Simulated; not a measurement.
## Trial structure types under relaxation

These are results of an electronic-structure code, DFT PBE, scalar-relativistic, plane waves, PAW, not measurements. All cells share a 420 eV cutoff and Γ-centred k meshes spaced at most 0.3 Å⁻¹ (0.19 for metals, 2π included).

Each formula is placed on the named type at a guessed volume, then cell and atoms relax at zero pressure without lowering the symmetry. Keeping the type says nothing about stability against other structures or lower symmetry. Neighbours of unlike kind are counted within 25 % of the shortest distance of their pair. The atoms listed around a site end at a clear gap in distance instead, so their number can differ.

Spin–orbit coupling is left out.

(1) LiZn2 on the Fe2P type (P-62m, No. 189), with Li for P, Zn for Fe: does the type hold?

(2) Does WC2 keep the AlB2 type (P6/mmm, No. 191), with W for Al, C for B?

(3) Ag2P3 on the A-type sesquioxide type (P-3m1, No. 164), with Ag for La, P for O: does the type hold?

(4) CsMg3 on the Li3N type (P6/mmm, No. 191), with Cs for N, Mg for Li: does the type hold?

Answers

(1) No. It keeps the space group, but the neighbours change from Li 9 Zn; Zn 4.5 Li to Li 8 Zn; Zn 4 Li, with a = 6.200 Å, c = 4.275 Å. Around Li on Wyckoff site c (2 atoms of the primitive cell) lie 3 Zn at 2.42 Å and 6 Zn at 2.79 Å; Li on Wyckoff site b (1 atom of the primitive cell) has 6 Zn at 2.60 Å and 6 Zn at 3.08–3.12 Å; Zn on Wyckoff site f (3 atoms of the primitive cell) has 2 Li at 2.42 Å, 4 Zn at 2.55–2.68 Å and 2 Li at 2.60 Å.

(2) Yes: a = 3.333 Å, c = 2.799 Å. Around W lie 12 C at 2.38 Å and 2 W at 2.80 Å (next W at 3.33 Å); C is coordinated by 3 C at 1.92 Å.

(3) No. It keeps the space group, but the neighbours change from Ag 7 P; P 4.7 Ag to Ag 6 P; P 4 Ag, with a = 3.306 Å, c = 9.483 Å. Ag has 3 P at 2.63 Å and 3 P at 2.98 Å (next Ag at 3.31 Å); around P on Wyckoff site a (1 atom of the primitive cell) lie 6 Ag at 2.63 Å and 6 P at 3.31 Å; P on Wyckoff site d (2 atoms of the primitive cell) has 3 P at 2.30 Å.

(4) Yes: a = 6.526 Å, c = 7.839 Å. Cs has 8 Mg at 3.77–3.92 Å; Mg on Wyckoff site b (1 atom of the primitive cell) is coordinated by 2 Cs at 3.92 Å; Mg on Wyckoff site c (2 atoms of the primitive cell) has 3 Cs at 3.77 Å and 3 Mg at 3.77 Å.

Cost: 4 timed runs behind this (PBE cell relaxation; inputs of 3 to 9 atoms) needed 59 s to 9.6 min of wall time each, on one thread of Arm Neoverse V1 (where recorded). Launch command: `dft run input.yaml --threads 1 --pin off --max-ram 2560MiB --backend cpu --events-out ev --progress --plain --runs-dir out`. Some hosts were shared, so the times are rough. The program was a development build.
